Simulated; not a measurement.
Level of theory: DFT PBE, scalar-relativistic, plane waves, PAW. All cells share a 420 eV cutoff and Γ-centred k meshes spaced at most about 0.3 Å⁻¹ (2π included). No spin polarisation in the final relaxations.

Temperature and zero-point effects are left out.

Two forms of Mg2CdTe3 were relaxed alike.

A.

```yaml
crystal:
  lattice:
    - [4.63346, 0.00000, 0.00000]
    - [-2.31673, 4.01269, 0.00000]
    - [0.00000, 0.00000, 22.64659]
  atoms:
    - { symbol: Mg, position: [0.33333, 0.66667, 0.66424] }
    - { symbol: Mg, position: [0.33333, 0.66667, 0.99947] }
    - { symbol: Mg, position: [0.66667, 0.33333, 0.16424] }
    - { symbol: Mg, position: [0.66667, 0.33333, 0.49947] }
    - { symbol: Cd, position: [0.33333, 0.66667, 0.33322] }
    - { symbol: Cd, position: [0.66667, 0.33333, 0.83322] }
    - { symbol: Te, position: [0.33333, 0.66667, 0.12422] }
    - { symbol: Te, position: [0.33333, 0.66667, 0.45976] }
    - { symbol: Te, position: [0.33333, 0.66667, 0.78909] }
    - { symbol: Te, position: [0.66667, 0.33333, 0.28909] }
    - { symbol: Te, position: [0.66667, 0.33333, 0.62422] }
    - { symbol: Te, position: [0.66667, 0.33333, 0.95976] }
```

B.

```yaml
crystal:
  lattice:
    - [4.28066, 0.00000, 0.00000]
    - [-2.14033, 3.70716, 0.00000]
    - [0.00000, 0.00000, 20.81584]
  atoms:
    - { symbol: Mg, position: [0.00000, 0.00000, 0.16750] }
    - { symbol: Mg, position: [0.00000, 0.00000, 0.83250] }
    - { symbol: Mg, position: [0.00000, 0.00000, 0.33250] }
    - { symbol: Mg, position: [0.00000, 0.00000, 0.66750] }
    - { symbol: Cd, position: [0.00000, 0.00000, 0.50000] }
    - { symbol: Cd, position: [0.00000, 0.00000, 0.00000] }
    - { symbol: Te, position: [0.33333, 0.66667, 0.08650] }
    - { symbol: Te, position: [0.33333, 0.66667, 0.41350] }
    - { symbol: Te, position: [0.33333, 0.66667, 0.75000] }
    - { symbol: Te, position: [0.66667, 0.33333, 0.25000] }
    - { symbol: Te, position: [0.66667, 0.33333, 0.58650] }
    - { symbol: Te, position: [0.66667, 0.33333, 0.91350] }
```

Task: Which form is favoured at zero pressure, and by what margin per atom?

Result: A is lower, by 105 meV/atom. A has Mg and Cd ordered on wurtzite sites, space group P6_3mc (No. 186), 35.1 Å³/atom and a gap of 1.49 eV on its mesh; B has Mg and Cd ordered on nickel arsenide sites, space group P6_3/mmc (No. 194), 27.5 Å³/atom and a gap of 0.27 eV. Counting Te atoms around Cd and Mg (those within 1.25 times the shortest such distance or 1.15 times the sum of covalent radii), A has Mg 4, Cd 4 and B has Mg 6, Cd 6. The lower one is the more open, so pressure narrows the difference. In A, Mg on its first site has 4 Te at 2.82–2.83 Å; Cd has 4 Te at 2.86–2.87 Å; Te on its first site is surrounded by 4 Mg at 2.82–2.83 Å; 3 more sites not described. In B, around Mg lie 6 Te at 2.99–3.01 Å, 1 Mg at 3.43 Å and 1 Cd at 3.49 Å; Cd has 6 Te at 3.06 Å and 2 Mg at 3.49 Å; Te on a site of symmetry 3m has 3 Mg at 2.99 Å and 3 Cd at 3.06 Å; 1 more site not described. Both come from invented guesses.

These runs have no spin–orbit coupling, which can matter for Te. Kohn–Sham gaps at this level usually fall short of measured ones. The missing spin–orbit coupling can work the other way here. Cells relaxed within their symmetry can be saddle points.

Of two of the runs behind this (PBE cell relaxation; inputs of 12 atoms), the shorter needed 5.4 min of wall time and the longer 8.8 min, on one thread of Arm Neoverse V2. Launch command: `dft run input.yaml --threads 1 --pin off --max-ram 2560MiB --backend cpu --events-out ev --progress --plain --runs-dir out`. The hosts were shared with other jobs. The program was a development build.
